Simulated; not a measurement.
Input

```yaml
crystal:
  lattice:
    - [4.5005942979, 0.0, 0.0]
    - [-2.250297149, 3.8976289941, 0.0]
    - [0.0, 0.0, 2.5506133754]
  atoms:
    - { symbol: P, position: [0.0, 0.0, 0.0] }
    - { symbol: P, position: [0.3333333333, 0.6666666667, 0.5] }
    - { symbol: P, position: [0.6666666667, 0.3333333333, 0.5] }
hamiltonian:
  xc: pbesol
  pseudopotentials:
    kind: paw
    paw:
      P: "pseudopotentials/P.paw"
basis:
  ecutwfc: 420
  fft_grid_basis: typed
kpoints:
  mp_grid: { grid: [9, 9, 14], shift: [0, 0, 0] }
magnetization:
  spin_polarized: false
scf:
  occupations: { method: fermi_dirac, width: 0.1 }
  lower_state_search: "off"
output:
  stress: true
```

and its output:

```
Warning: the record states the generating functional pbe (its physics header spells it `PBE`), which answers neither for hamiltonian.xc's functional nor for the pbesol family's — results may be inconsistent (PPs are generated against a specific XC)
Engine: dft, aarch64-unknown-linux-gnu
Pseudopotentials: kind: paw
Pseudopotential: P, paw, valence charge 5, recommended cutoff 420 eV (normal) 
Functional definition: PBEsol
  exchange = pbesol_x
  correlation = pbesol_c
Crystal: 3 atoms, lattice volume = 44.742 Å³
Basis set: ecut = 420 eV, 903 PW (Γ)
Bands: 12, of which v1, the nominal top of the filled ones, is band 8 counted from 1 (7 counted from 0)
Symmetry: 24 space group operations
Space group: P6/mmm (ITA 191), of the structure as read, at distance tolerance 3.6e-5 Å
k-points: 96 of 1134
Non-local potential: P, projectors of the file, l = 0: 2, l = 1: 2, l = 2: 2
PAW form: soft (Blöchl's): semilocal exchange-correlation on the pseudo side does not see the compensation charge
PAW frozen core: P, regenerated for the run's functional, and the local potential with it (the file was generated under x = pbe(κ = 0.804, μ = 0.2195149727645171), c = pbe(β = 0.06672455060314922))
PAW one-centre angular grid: P, 110 points (default); XC on 64 Gauss nodes
Initial density: superposition of atomic densities (neutral atoms: chi_scale 0, normalization atom), corrected by the library's trained network
Initial wavefunctions: pseudopotential atomic-orbital guess
Functional: x = pbesol(κ = 0.804, μ = 0.12345679012345678), c = pbesol(β = 0.046)
SCF iter   1: F=—  HF=-2218.431078 eV  |F-HF|=—  |Δ(HF+E_count)|=         —  Δρ=3.24e-3  dr2=3.72e-3  ethr=1.77e-3  ⟨swp⟩=6.5  Hψ=17941  notcnv=0  defer=23
automatic band count: the SCF goes on with 16 bands, as 12 were too few: the levels above may hold too much charge
SCF iter   2: F=—  HF=-2218.430521 eV  |F-HF|=—  |Δ(HF+E_count)|=   5.56e-4  Δρ=1.98e-3  dr2=1.51e-3  ethr=2.48e-5  ⟨swp⟩=1.7  Hψ=2618  notcnv=0  defer=30
SCF iter   3: F=—  HF=-2218.430367 eV  |F-HF|=—  |Δ(HF+E_count)|=   1.54e-4  Δρ=1.90e-4  dr2=2.91e-5  ethr=1.00e-5  ⟨swp⟩=2.0  Hψ=2093  notcnv=0  defer=30
SCF iter   4: F=—  HF=-2218.430358 eV  |F-HF|=—  |Δ(HF+E_count)|=   9.00e-6  Δρ=3.70e-5  dr2=3.75e-7  ethr=1.94e-7  ⟨swp⟩=2.3  Hψ=1936  notcnv=0  defer=30
iter 5 did not close the SCF: its close was put off for the readings that it lacked (scf_convergence_deferred on its scf_iter line)
SCF iter   5: F=-2218.430358 eV  HF=-2218.430358 eV  |F-HF|=4.29e-8  |Δ(HF+E_count)|=   4.67e-8  Δρ=9.52e-6  dr2=5.71e-8  ethr=2.50e-9  ⟨swp⟩=2.2  Hψ=2095  notcnv=0  defer=30
SCF iter   6: F=-2218.430358 eV  HF=-2218.430358 eV  |F-HF|=1.06e-10  |Δ(HF+E_count)|=   1.66e-8  Δρ=8.93e-7  dr2=2.55e-10  ethr=3.80e-10  ⟨swp⟩=2.5  Hψ=4583  notcnv=0
SCF 1 converged in 6 iterations: F = -2218.430358 eV  dr2 = 2.55e-10
SCF converged after 6 iterations
Free energy (F): -2218.430358 eV
Harris-Foulkes:  -2218.430358 eV  (|F-HF|=1.06e-10)
Internal energy: -2218.371510 eV  (E = F + TS)
E sigma→0 (E₀):  -2218.400934 eV
Entropy (-TS):   -0.058848 eV (-19.616 meV/atom)
Fermi energy:    10.651104 eV
--- Per-component energies (eV) ---
  E_band       = 64.215626
  E_kinetic    = 206.728530
  E_local      = -59.672422  (includes V_loc(G=0)·N_el)
  E_nonlocal   = 100.631692
  E_hartree    = 10.108146
  E_xc         = -182.103364
  E_vxc        = -181.139309  (∫ρ·V_xc dr)
  E_paw        = -1661.806043  (= ΣΔE_a)
  E_vpaw       = -22.549173  (= ΣTr[D̂ρ^β])
  E_aug_tail   = 0.000011  (compensation charges beyond the density's cutoff)
  E_ewald      = -632.396348
  E_core_change = 0.138288  (= ΣΔE_core)
  E_smearing   = -0.058848  (= −TS)
  E_closure    = -0.000000  (closes the sum)
  Σ components = -2218.430358   (vs F -2218.430358, Δ=0.00e0)
--- Stress (GPa, compression-positive) ---
       -6.861436       0.000000       0.000000
        0.000000      -6.861436       0.000000
        0.000000       0.000000      -7.841777
  P = ⅓ Tr σ = -7.1882 GPa (-71.882 kbar)
```

Run time: the PBEsol equation of state behind this (3 atoms in its input) took 2 s of wall time on 2 threads of Arm Neoverse V2. The host was shared, so the time is rough. The program was a development build.
